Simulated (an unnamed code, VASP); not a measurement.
**Two plane-wave programs on PbSe2**

```
Pb Se
1.0
     2.00317    1.15653    5.67098
    -2.00317    1.15653    5.67098
     0.00000   -2.31306    5.67098
Pb Se
1 2
Cartesian
  0.0000 0.0000 -0.0218
  0.0000 0.0000 7.4824
  0.0000 0.0000 3.8814
```

The cell was built by a generator and needn't be a form met in nature.

Alike in both runs: task single point; functional PBEsol; k mesh 6 × 6 × 6; occupations fermi-dirac, width 0.02 eV; no spin polarisation.

|  | VASP | unnamed code |
| --- | --- | --- |
| version | VASP 6.6.1 | unnamed code |
| potentials or method | VASP PAW PBE potentials, release 64 (Pb_d, Se) | plane waves, PAW |
| plane-wave cutoff (eV) | 520 | 420 |
| valence electrons in the cell | 26 | 46 |

The unnamed code gave:

- pressure (GPa): -0.8
- largest component of the traceless stress (GPa): 0.36
- rms of the force components (eV/Å): 0.103

Q: Which values does VASP return?

A: Pressure (GPa): -0.8; largest component of the traceless stress (GPa): 0.36; rms of the force components (eV/Å): 0.109.

Atom by atom the forces differ by 0.005 eV/Å (rms over components). The two sets of potentials don't hold the same shells in valence.

Caveats: the PAW data sets were made with another functional, which shifts forces and pressure a little (VASP). The runs have no spin-orbit coupling, so splittings on Pb are missing.

Run times:

|  | VASP | unnamed code |
| --- | --- | --- |
| wall time | not given | 7 s |
| run on | 1 core | 4 threads |
| processor | Intel Xeon 6975P-C (Granite Rapids) | not recorded |
| launch command | `mpirun -np 1 vasp_std > vasp.out` | `dft run input.yaml --threads 4 --pin off --max-ram 3686MiB --backend cpu --events-out ev --progress --plain --runs-dir out` |

Each run was timed once on a host shared with other jobs, which can slow it. A time includes anything else that the run computed. The unnamed code was a development build.
